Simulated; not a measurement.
Two states of EuSi2

```
Si Eu
1.0
     4.03371    0.00000    0.00000
     2.01991    3.48816    0.00000
     0.00000    0.00000   19.22606
Si Eu
2 1
Cartesian
  1.9122 1.1306 8.5000
  4.0558 2.3648 8.6020
  4.0421 0.0681 10.7261
```

Method: PBE, dipole correction along c with an applied field of 0.165 V/Å; PAW, plane waves to 420 eV, 5×5×1 (shifted by 0.5, 0, 0 steps) mesh, cold occupations (width 0.0842 eV), atoms fixed.

State A: no moments (no spin polarisation). State B: Eu3 up (collinear spin).

Compare the two self-consistent states.

State B is lower by 2391.1 meV an atom at zero smearing; in free energy at this smearing B lies -2394.3 meV an atom from A.

```
state  free energy (meV/atom)  largest moment in a small sphere (μB)  net moment (μB/cell)  gap on mesh (eV)  pressure (GPa)  largest force (eV/Å)
    A                  2394.3                                   0.00                  0.00             metal            -0.9                  1.52
    B                     0.0                                   6.84                  7.35             metal            -0.4                  1.67
```

Origin: a slab in vacuum, so it need not be a known compound. Caveats: the exchange-correlation potential is rough where the density is thin; the k mesh is coarse if the cell is a metal; atoms or cell far from equilibrium; stress is the mean over slab and vacuum; f shells without a U or exact exchange are poorly placed; open f shell without moments.

Run times: of two timed runs behind this (inputs of 3 atoms), the shorter took 41 s of wall time and the longer 43 s, on one thread (processor not recorded). The program was a development build.
